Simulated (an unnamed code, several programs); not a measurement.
Zn3CdS4 as one 8-atom ordering (P-43m) on the zincblende lattice, relaxed with r2SCAN in the unnamed code (plane waves, PAW): it is cubic, P-43m (No. 215); conventional cell a = 5.511 Å, 20.92 Å³ an atom. Zn is surrounded by 4 S at 2.35 Å; S is surrounded by 3 Zn at 2.35 Å and 1 Cd at 2.51 Å; Cd is surrounded by 4 S at 2.51 Å. The cell was then scaled with its shape and fractional coordinates held, which makes it stiffer than a relaxed compression. The structure was generated, not taken from experiment, and needn't be the ground state; spin polarisation is off.

```tsv
V (Å³/atom)	E (meV/atom)
19.666	19.24
20.294	4.54
20.921	0.00
22.177	15.60
```

Q: Pass a cubic E = c₀ + c₁u + c₂u² + c₃u³, with u = V − 20.764 Å³, through these points.

A: c₀ = 0.26, c₁ = -3.471, c₂ = 11.511, c₃ = -0.9719 (meV and Å³).

Q: Where is the minimum, and what bulk modulus follows?

A: dE/du = 0 at u = +0.154, so V₀ = 20.92 Å³. B = V₀ d²E/dV² = 20.92 × (2c₂ + 6c₃u) = 20.92 × 22.124 = 463 meV/Å³, and 1 meV/Å³ is 0.16022 GPa: 74 GPa. A third-order Birch-Murnaghan fit to all five points gives 20.92 Å³ and 73 GPa.

Q: Predict the energy and the pressure at the withheld volume, 21.549 Å³.

A: With u = +0.785: E ≈ 4.16 meV and P = −dE/dV ≈ -2.05 GPa. The run gives 4.11 meV and, from its stress, -2.04 GPa.

Timing: 5 of the runs behind this (r2SCAN single point; inputs of 8 atoms) needed 8.6 to 9.7 s of wall time each (median 9.5 s), on 2 threads of Arm Neoverse V1. Launch command: `dft run input.yaml --threads 2 --pin off --max-ram 3686MiB --backend cpu --events-out ev --progress --plain --runs-dir out`. The hosts were shared, so the times are rough. The unnamed code was a development build.
